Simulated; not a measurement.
# Stability checks on a candidate for SnTe2

It was reached by relaxing an invented guess, and it needn't be the stable form of this composition.

Level of theory: DFT PBE+D3(BJ), scalar-relativistic, plane waves, PAW. Cutoff 420 eV, Γ-centred 12×12×4 mesh (6-atom cell), Gaussian smearing of 0.10 eV, no spin polarisation.

Space group P6_3mc (No. 186). a = 4.191 Å, b = 4.191 Å, c = 12.016 Å, α = 90.00°, β = 90.00°, γ = 120.00°
| atom | site | symmetry | x | y | z |
| --- | --- | --- | --- | --- | --- |
| Sn | 2b | 3m. | 0.3333 | 0.6667 | 0.1202 |
| Te | 2b | 3m. | 0.6667 | 0.3333 | 0.9743 |
| Te | 2a | 3m. | 0.0000 | 0.0000 | 0.2713 |

The zero of energy is the elements' standard structures at the same level; no fitted shifts are applied. The references include grey tin.

Problem. These tests were run: energy against the elements; phonons on a 2×2×1 q mesh. What do they show?

Solution.

```csv
test,result
energy against the elements,−0.14 eV/atom
phonons on a 2×2×1 q mesh,no imaginary mode on the mesh
```

It fails none of these tests. Whether a mixture of other phases lies lower isn't tested here.

Spin–orbit coupling, which can matter for Te, is left out. The run for the phonons used a 12×12×4 k mesh and Fermi–Dirac smearing of 0.15 eV.

Wall-clock times, where recorded: PBE+D3(BJ) single point (6 atoms), 2.5 s; PBE+D3(BJ) cell relaxation (6 atoms), 27 s; PBE+D3(BJ) phonon run, 12 min. They ran on 4 threads of Intel Xeon Platinum 8488C (Sapphire Rapids). This isn't a like-for-like benchmark. The hosts were shared, so the times are rough. The program was a development build.
